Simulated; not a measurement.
Elements on the sites of an ideal rock salt lattice, at a guessed lattice constant:

```xyz
24
Lattice="-4.5221 -4.5221 0.0000 0.0000 4.5221 4.5221 -4.5221 4.5221 -4.5221" Properties=species:S:1:pos:R:3 pbc="T T T"
N    -4.5221    4.5221   -2.2611
N    -6.7832    2.2610   -2.2611
N    -4.5221    2.2611    0.0000
N    -2.2611    4.5221    0.0000
N    -2.2611    2.2611    2.2611
N    -4.5221    0.0000    2.2611
N    -4.5221    6.7832    0.0000
N    -6.7832    4.5221    0.0000
N    -4.5221    0.0000   -2.2611
N    -2.2611    2.2611   -2.2611
N    -2.2611    0.0000    0.0000
N    -4.5221   -2.2610    0.0000
Ti   -4.5221    2.2611   -2.2611
Ti   -6.7832    2.2611    0.0000
Ti   -2.2611    4.5221    2.2611
Hf   -4.5221    0.0000    0.0000
Hf   -2.2611    0.0000    2.2611
Hf   -4.5221    2.2610    2.2611
Ta   -2.2611   -2.2611    0.0000
Ta    0.0000    0.0000    0.0000
Ta   -6.7832    0.0000   -2.2611
W    -2.2611    2.2610    0.0000
W     0.0000    2.2611    2.2611
W    -4.5221    4.5222    0.0000
```

Cell and atoms were relaxed without symmetry on coarser meshes and computed once more. All numbers below come from DFT PBE, scalar-relativistic, plane waves, PAW.

Settings: cutoff 420 eV, Γ-centred mesh 6×6×5 on the computed 24-atom cell, Gaussian smearing of 0.10 eV; no spin polarisation.

The relaxation ran on 3×3×2 (shifted) and then 4×4×3 k points with a smearing of 0.1 eV, from sites shaken by 0.02 Å.

Task: What does the relaxation give?

Result: A volume of 10.66 Å³/atom and no gap on the mesh. It lies 1.06 eV/atom below the elements' standard states (static lattices, no corrections for gases). The atoms leave their sites by 0.15 Å (root mean square) and 0.28 Å at most, and the cell stretches by up to 1.0 % at fixed volume.

```yaml
crystal:
  lattice:
    - [-4.43903, -4.43621, -0.01656]
    - [0.04655, 4.40608, 4.41792]
    - [-4.36771, 4.34829, -4.40672]
  atoms:
    - { symbol: N, position: [0.15698, 0.32795, 0.83285] }
    - { symbol: N, position: [0.64427, 0.32494, 0.82397] }
    - { symbol: N, position: [0.50037, 0.50598, 0.50881] }
    - { symbol: N, position: [0.01546, 0.49916, 0.50525] }
    - { symbol: N, position: [0.31650, 0.66287, 0.16842] }
    - { symbol: N, position: [0.83270, 0.66647, 0.17234] }
    - { symbol: N, position: [0.17242, 0.86088, 0.82455] }
    - { symbol: N, position: [0.69322, 0.82637, 0.83492] }
    - { symbol: N, position: [0.48495, 0.00216, 0.50469] }
    - { symbol: N, position: [0.98422, 0.98559, 0.51078] }
    - { symbol: N, position: [0.35495, 0.16049, 0.16052] }
    - { symbol: N, position: [0.83428, 0.17395, 0.15672] }
    - { symbol: Ti, position: [0.31231, 0.18179, 0.64074] }
    - { symbol: Ti, position: [0.85881, 0.65137, 0.68280] }
    - { symbol: Ti, position: [0.16484, 0.85943, 0.32998] }
    - { symbol: Hf, position: [0.67326, 0.33746, 0.33698] }
    - { symbol: Hf, position: [0.49428, 0.49595, 0.99574] }
    - { symbol: Hf, position: [0.65898, 0.82948, 0.34263] }
    - { symbol: Ta, position: [0.49837, 0.98757, 0.97641] }
    - { symbol: Ta, position: [0.01263, 0.00086, 0.02082] }
    - { symbol: Ta, position: [0.81553, 0.15408, 0.68211] }
    - { symbol: W, position: [0.16936, 0.30758, 0.33146] }
    - { symbol: W, position: [0.99337, 0.51730, 0.98487] }
    - { symbol: W, position: [0.35085, 0.68853, 0.67852] }
```

The final mesh leaves forces up to 0.12 eV/Å and stresses up to 0.1 GPa: the relaxation ran on a coarser mesh, so the cell's shape, its bonds and its energy belong partly to that mesh.

Spin-orbit coupling is left out, which matters for the bands of heavy elements. Spin polarisation was left out, and a magnetic state may lie lower.

Cost: 2 runs of about 28 core-minutes in all (earlier runs that led there not counted), on Intel Xeon Platinum 8488C (Sapphire Rapids) (shared hosts).